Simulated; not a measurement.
# Relaxation: ZrGe

Run with:

```bash
dft run input.yaml --threads 2 --pin off --max-ram 4096MiB --backend cpu --events-out ev --progress --plain --runs-dir out
```

input.yaml:

```yaml
crystal:
  lattice:
    - [0.015424, 2.719229, 2.720125]
    - [2.701173, -0.001203, 2.736753]
    - [2.680158, 2.714842, 0.019811]
  atoms:
    - { symbol: Ge, position: [0.01961, 0.988097, 0.005574] }
    - { symbol: Zr, position: [0.531374, 0.493185, 0.543518] }
kpoints:
  mp_grid: { grid: [6, 6, 6], shift: [0.5, 0.0, 0.0] }
magnetization:
  spin_polarized: false
scf:
  occupations: { method: fermi_dirac }
  lower_state_search: "off"
hamiltonian:
  pseudopotentials: { kind: paw }
  xc: pbe
basis:
  ecutwfc: 420
  fft_grid_basis: typed
relax:
  max_steps: 60
  f_tol: 0.03
output:
  forces: true
  stress: true
  eigenvalues: true
  bader: true
  populations: true
  elf: true
  write_potential: true
  volumetric_format: npy
  dos:
    e_range: [-12, 8]
    de: 0.05
    projected: { site_lists: { Ge: [Ge], Zr: [Zr] } }
  write_density: true
checkpoint:
  read: saved_state
```

Origin of the cell: a cell with some sites substituted, so it need not be a known compound.

The smearing width isn't typed, so it takes its default of 0.1 eV.

The saved state is a converged single point of the same cell.

Excerpt of the output:

```
Warning: output.stress: scf.convergence.dr2_threshold = 1e-7 eV (the SCF's general default) is looser than the 2e-10 eV advised for a printed stress (1e-10 eV for each atom of the cell: 2). W […]
Pseudopotentials: kind: paw
Pseudopotential: Ge, paw, valence charge 14, recommended cutoff 420 eV (normal), Ge.paw
Pseudopotential: Zr, paw, valence charge 12, recommended cutoff 420 eV (normal), Zr.paw
Functional definition: PBE
  exchange = pbe_x(kappa = kappa, mu = beta*pi^2/3)
  correlation = pbe_c(beta = beta)
Crystal: 2 atoms, lattice volume = 39.641 Å³
Basis set: ecut = 420 eV, 747 PW (Γ), exchange–correlation on 54×54×54 points (8 copies of the dense FFT grid, shifted against one another)
Bands: 17, of which v1, the nominal top of the filled ones, is band 13 counted from 1 (12 counted from 0)
Symmetry: 1 space group operations
[… 7 lines left out …]
Initial density: read from a saved state, or passed on in memory by an earlier SCF of this step, an earlier step, the calling program or the single point that the run made first
Functional: x = pbe(κ = 0.804, μ = 0.219515), c = pbe(β = 0.066725)
SCF iter   1: F=—  HF=-8480.138952 eV  Δρ=6.06e-4  dr2=1.14e-4
SCF iter   2: F=—  HF=-8480.138984 eV  Δρ=3.56e-4  dr2=4.31e-5
SCF iter   3: F=—  HF=-8480.138998 eV  Δρ=9.88e-5  dr2=4.02e-6
SCF iter   4: F=—  HF=-8480.138995 eV  Δρ=3.69e-5  dr2=3.28e-7
SCF iter   5: F=-8480.138996 eV  HF=-8480.138996 eV  Δρ=5.72e-6  dr2=1.17e-8
relax step   1: F+E_penalty+E_count = -8480.138996 eV  Δ(F+E_penalty+E_count) = +0.000e0 eV  max|allowed force component| = 1.236e0 eV/Å  Δτ_max = 0.0000 Å  (5 SCF iters, accepted)
relax step   2: F+E_penalty+E_count = -8480.220066 eV  Δ(F+E_penalty+E_count) = -8.107e-2 eV  max|allowed force component| = 9.471e-1 eV/Å  Δτ_max = 0.1571 Å  (5 SCF iters, dr2 threshold 9.56e-5 eV, accepted)
relax step   3: F+E_penalty+E_count = -8480.306709 eV  Δ(F+E_penalty+E_count) = -8.664e-2 eV  max|allowed force component| = 4.275e-3 eV/Å  Δτ_max = 0.0651 Å  (5 SCF iters, dr2 threshold 5.61e-5 eV, accepted)
relax step   4: F+E_penalty+E_count = -8480.306709 eV  Δ(F+E_penalty+E_count) = -9.330e-8 eV  max|allowed force component| = 4.170e-3 eV/Å  Δτ_max = 0.0000 Å  (3 SCF iters, accepted)
SCF 4 converged in 3 iterations: F = -8480.306709 eV  dr2 = 4.21e-8
SCF converged after 3 iterations
Free energy (F): -8480.306709 eV
Harris-Foulkes:  -8480.306709 eV  (|F-HF|=2.21e-8)
Internal energy: -8480.286021 eV  (E = F + TS)
E sigma→0 (E₀):  -8480.296365 eV
Entropy (-TS):   -0.020688 eV (-10.344 meV/atom)
Fermi energy:    13.312518 eV
--- Per-component energies (eV) ---
  E_band       = -182.409593
  E_kinetic    = 446.858239
  E_local      = -2827.579175  (includes V_loc(G=0)·N_el)
  E_nonlocal   = 497.962185
  E_hartree    = 1175.324974
  E_xc         = -239.089200
  E_vxc        = -258.046909  (∫ρ·V_xc dr)
  E_paw        = -4973.231105  (= ΣΔE_a)
  E_vpaw       = -392.258485  (= ΣTr[D̂ρ^β])
  E_aug_tail   = 0.000337  (compensation charges beyond the density's cutoff)
  E_ewald      = -2560.532275
  E_smearing   = -0.020688  (= −TS)
  Σ components = -8480.306709   (vs F -8480.306709, Δ=0.00e0)
--- Forces (eV/Å), atoms counted from 1 ---
  atom   1  Ge    -0.004143    -0.004020    -0.001997
  atom   2  Zr     0.004196     0.004075     0.002028
  max |Σ_I F_I| component: 5.48e-5 eV/Å
--- Stress (GPa, compression-positive) ---
        6.598224       0.687381       0.357331
        0.687380       3.325723      -0.591060
        0.357331      -0.591060       3.198702
  P = ⅓ Tr σ = 4.3742 GPa (43.742 kbar)
--- Relaxed structure (4 steps of the walk, 4 accepted, 0 SCFs on fresh bases) ---
  F+E_penalty+E_count = -8480.306709 eV   max|allowed force component| = 4.170e-3 eV/Å
  atoms:
    - { symbol: Ge, position: [0.025515, 0.990655, 0.024601] }
    - { symbol: Zr, position: [0.525469, 0.490627, 0.524491] }
--- Löwdin populations: 2 sites ---
  site symbol       q [e]
     0     Ge     14.4007
     1     Zr     11.5547
  spilling = 0.001717 (of n_electrons = 26.000000)
--- Bader charges: 2 sites ---
  site symbol  charge [e]  shift [e]
     0     Ge     -1.3945     0.0001
     1     Zr      1.3945     0.0001
  estimated error of the sums over rays = 5.7e-4 e
```

The starting structure.

Space group P1 (No. 1); the run's cell has a = 3.846 Å, b = 3.845 Å, c = 3.815 Å, α = 60.20°, β = 59.36°, γ = 59.61°. Shortest distances: Ge–Zr 2.57 Å.

The relaxed structure.

Space group C2/m (No. 12); the run's cell has a = 3.846 Å, b = 3.845 Å, c = 3.815 Å, α = 60.20°, β = 59.36°, γ = 59.61°. Shortest distances: Ge–Zr 2.68 Å.

- Free energy lowered by: 83.9 meV/atom
- Final pressure: 4.37 GPa
- Relaxation steps listed: 4

Caveats: no moments, though an odd count or open d shells may carry them; the SCF threshold is looser than advised for a stress; the k mesh is coarse if the cell is a metal.

It ran for 48 s on 2 threads of Arm Neoverse N1, on a shared host, peak memory 0.47 GiB, from a saved density.
